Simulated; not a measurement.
SnO₂ under strain: 17O NMR of the central transition

Cell: a refined structure from the COD, relaxed with PBE at fixed cell and then changed (z compressed by 1 %, ions relaxed).

```
Sn O
1.0
     4.73800    0.00000    0.00000
     0.00000    4.73800    0.00000
     0.00000    0.00000    3.15463
Sn O
2 4
Direct
  0.00000 0.00000 0.00000
  0.50000 0.50000 0.50000
  0.30502 0.30502 0.00000
  0.19498 0.80502 0.50000
  0.69498 0.69498 0.00000
  0.80502 0.19498 0.50000
```

Atom numbers follow the list; atoms alike are taken as one site, whose name carries the number of the first.

Computed with an electronic-structure code: DFT, PBE, plane waves and PAW, scalar-relativistic, 420 eV cutoff, Γ-centred 7×7×9 k-points, Fermi–Dirac smearing 0.02 eV.

17O has I = 5/2 and Q = -25.58 mb (Pyykkö 2018); at 14.1 T its Larmor frequency is ν₀ = 81.4 MHz. Only the quadrupole interaction is simulated: positions count from each site's isotropic chemical shift, and J coupling is left out, as are shift anisotropy and dipolar coupling, which fast spinning averages.

Problem. What does the 17O spectrum (fast magic-angle spinning) show for each site?

Solution. 

```csv
site,first shell,C_Q (MHz),η,P_Q (MHz),δ_QIS (ppm),breadth (kHz)
O,3 Sn at 2.04–2.05 Å,6.48,0.16,6.51,-38.3,6.99
```

δ_QIS = −(ν_Q²/30ν₀²)[I(I+1) − 3/4](1 + η²/3) × 10⁶ ppm with ν_Q = 3|C_Q|/[2I(2I−1)]; it falls as 1/B₀² in ppm, and the breadth as 1/B₀ in kHz.

At O V_zz stands upright on the plane through its three neighbours (within 1°).

Without spin–orbit coupling (the program notes it for Sn) the gradients can shift by some per cent, and by up to a factor of two, as the program warns. At this changed cell the PBE pressure is 13 GPa.

The relaxation (2 steps) took 10 s of wall time (9.1 s of CPU time) and 0.47 GiB at its peak, on 1 thread of Intel Xeon 6975P-C (Granite Rapids) (x86_64; 16 cores open to the job, memory cap 3.0 GiB, no GPU), a shared host with a load of 2.1 a core.
